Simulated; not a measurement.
# From formation energies to a reaction energy: MoW5

These are results of DFT PBE, scalar-relativistic, plane waves, PAW, not measurements. All cells share a 420 eV cutoff and Γ-centred k meshes spaced at most about 0.3 Å⁻¹ (about 0.25 or finer for metals, 2π included). No spin polarisation.

Formation energies are uncorrected and refer to the elements' standard structures at the same level.

These are static total energies at zero pressure. Spin–orbit coupling, which can matter for W, is left out.

A trial structure of MoW5 (reached from: Mo and W ordered on fcc sites; relaxed: space group P-3m1 (No. 164), a = 2.792 Å, c = 14.604 Å) has a formation energy of 0.464 eV/atom. At its composition the lowest mixture among the elements and 1 reference phase computed alike (others may be missing) consists of these:

```csv
phase,source,ΔE_f (eV/atom)
W (solid),element,0.000
MoW (Cmmm),Materials Project,-0.002
```

**Question.** Write the balanced decomposition and find its energy per atom, per formula unit and per mole of formula units.

**Answer.** Balancing Mo and W gives MoW5 → 4 W + MoW. The left side holds 6 atoms, and the products take 4/6 (W) and 2/6 (MoW) of them. The mixture therefore lies at 4/6 × (0.000) + 2/6 × (-0.002) = -0.001 eV/atom. The reaction energy is -0.001 − (0.464) = -0.465 eV/atom. Times 6 atoms that is -2.790 eV per MoW5, and times 96.485 it is -269 kJ per mole of MoW5. Decomposition is downhill, so the trial structure is unstable against this mixture.
